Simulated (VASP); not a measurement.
# BeTe: MP2 energy

BeTe, F-43m (no. 216), 2 atoms in the cell. HF, MP2; PAW potentials Te_GW, Be_GW (PBE set).

## Input

INCAR.step1:
```
ISMEAR = 0
SIGMA = 0.01
EDIFF = 1E-6
PREC = Accurate
LASPH = True
LREAL = False
LCHARG = False
ENCUT = 200
GGA = PE
LWAVE = True
ALGO = Normal
```

INCAR.step2:
```
ISMEAR = 0
SIGMA = 0.01
EDIFF = 1E-7
PREC = Accurate
LASPH = True
LREAL = False
LCHARG = False
ENCUT = 200
GGA = PE
LHFCALC = True
AEXX = 1.0
ALDAC = 0.0
AGGAC = 0.0
HFRCUT = -1
PRECFOCK = Fast
LORBITALREAL = True
ALGO = All
LWAVE = True
```

INCAR.step3, as INCAR.step2 but for:
```
- EDIFF = 1E-7
- ALGO = All
+ EDIFF = 1E-8
+ ALGO = Exact
+ NELM = 1
+ NBANDS = 283
```

INCAR.step4, as INCAR.step3 but for:
```
- HFRCUT = -1
- ALGO = Exact
- NELM = 1
- NBANDS = 283
- LWAVE = True
+ ALGO = ACFDTRK
+ NOMEGA = 6
+ LMP2LT = True
+ KPAR = 4
+ NBANDS = 288
+ LWAVE = False
```

KPOINTS:
```
k-points
0
Gamma
  2 2 2
```

POSCAR:
```
BeTe
1.0
    0.0000000000      2.7700000000      2.7700000000
    2.7700000000      0.0000000000      2.7700000000
    2.7700000000      2.7700000000      0.0000000000
Te Be
1 1
Direct
    0.7500000000      0.7500000000      0.7500000000
    0.0000000000      0.0000000000      0.0000000000
```

Commands (each step's output is kept before the next begins):
```
cat potpaw_PBE.64/Te_GW/POTCAR potpaw_PBE.64/Be_GW/POTCAR > POTCAR
cp INCAR.step1 INCAR
mpirun -np 8 vasp_std > vasp.out
cp INCAR.step2 INCAR
mpirun -np 8 vasp_std > vasp.out
cp INCAR.step3 INCAR
mpirun -np 8 vasp_std > vasp.out
cp INCAR.step4 INCAR
mpirun -np 8 vasp_std > vasp.out
```

## Result

- MP2 correlation energy (eV): -6.354
- Exchange part of the second-order energy (eV): 3.331
- Correlation energy at the largest cutoff (eV): -6.086
- Total energy in Hartree-Fock (eV): -10.243
- Total energy in MP2 (eV): -16.597

Correlation energy against the response cutoff (eV per cell); the program extrapolates from these:

| ENCUTGW (eV) | Correlation energy |
|---|---|
| 133.3 | -6.086 |
| 127 | -6.074 |
| 120.9 | -6.053 |
| 115.2 | -6.026 |
| 109.7 | -5.999 |
| 104.5 | -5.973 |
| 99.5 | -5.945 |
| 94.8 | -5.916 |

The starting orbitals have a gap of 8.88 eV on the mesh.

Limits: the cutoff lies under the usual one of these potentials, so the numbers hold a basis-set error; the plane-wave cutoff lies under the usual one for these potentials, so absolute numbers hold a basis-set error; the cell's absolute correlation energy isn't converged; only differences at like settings carry meaning.

VASP 6.6.1 took 25 s on 8 cores (Intel Xeon 6975P-C (Granite Rapids)), a shared host.
